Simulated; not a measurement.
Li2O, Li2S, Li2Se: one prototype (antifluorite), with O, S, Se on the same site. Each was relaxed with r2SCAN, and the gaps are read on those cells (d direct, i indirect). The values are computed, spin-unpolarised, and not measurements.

Question: Order them by the HSE06 gap, smallest first (an overlap counts as negative).
A. Li2Se
B. Li2O
C. Li2S

Answer: A (3.82 eV), C (4.34 eV), B (6.65 eV).

Question: And by the lattice length a, shortest first.
A. Li2Se
B. Li2O
C. Li2S

Answer: B (4.573 Å), C (5.691 Å), A (5.987 Å).

Question: And by the mean ε∞ (r2SCAN), smallest first.
A. Li2S
B. Li2O
C. Li2Se

Answer: B (2.7), A (3.6), C (4.0).

Spin-orbit coupling is left out.

The meshes of the hybrids are coarse, so their gaps aren't converged to the digits shown.

Timing: 23 timed runs behind this (inputs of 3 atoms) took 0.42 s to 1.9 min of wall time each (median 2.8 s), on 2 to 4 threads of various Arm Neoverse and Intel Xeon processors. The hosts were shared with other jobs. The program was a development build.
